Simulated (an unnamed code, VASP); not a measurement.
## CuO: VASP beside the unnamed code

```
Cu O
1.0
     0.00000    2.27974    2.27974
     2.27974    0.00000    2.27974
     2.27974    2.27974    0.00000
Cu O
1 1
Direct
  0.00000 0.00000 0.00000
  0.25000 0.25000 0.25000
```

Change from the starting cell: volume scaled by 0.94.

Alike in both runs: task single point; functional PBE; k mesh 10 × 10 × 10; occupations fermi-dirac, width 0.05 eV; no spin polarisation.

|  | VASP | unnamed code |
| --- | --- | --- |
| version | VASP 6.6.1 | unnamed code |
| potentials or method | VASP PAW PBE potentials, release 64 (Cu, O) | unnamed-code PAW |
| plane-wave cutoff (eV) | 520 | 420 |
| valence electrons in the cell | 17 | 25 |

The unnamed code gave:

| Quantity | Value |
| --- | --- |
| gap on the k mesh at the Fermi level (eV) | none |
| pressure (GPa) | -3.0 |

Question: What did VASP give for the same quantities?

Answer: gap on the k mesh at the Fermi level (eV): none; pressure (GPa): -2.4.

A gap of «none» marks a metal or a gap that the smearing closes. The two sets of potentials don't hold the same shells in valence.

Caveats: an odd number of electrons without spin polarisation forces a metal; a magnetic or distorted state may lie lower; the run has no spin polarisation; semilocal functionals often make such compounds metallic where correlation or magnetic order opens a gap, which also shifts bond lengths; the pressure holds a Pulay correction of +0.6 GPa for the finite cutoff (unnamed code).

Time and hardware:

|  | VASP | unnamed code |
| --- | --- | --- |
| wall time | not given | 2.8 s |
| run on | 1 core | 2 threads |
| processor | Intel Xeon 6975P-C (Granite Rapids) | AMD EPYC (Zen 3) |
| launch command | `mpirun -np 1 vasp_std > vasp.out` | `dft run input.yaml --threads 2 --pin off --max-ram 5632MiB --backend cpu --events-out ev --progress --plain --runs-dir out` |

Each run was timed once on a host shared with other jobs, which can slow it. A run may also have computed things that aren't shown. The unnamed code was a development build. These times show the scale of the cost.
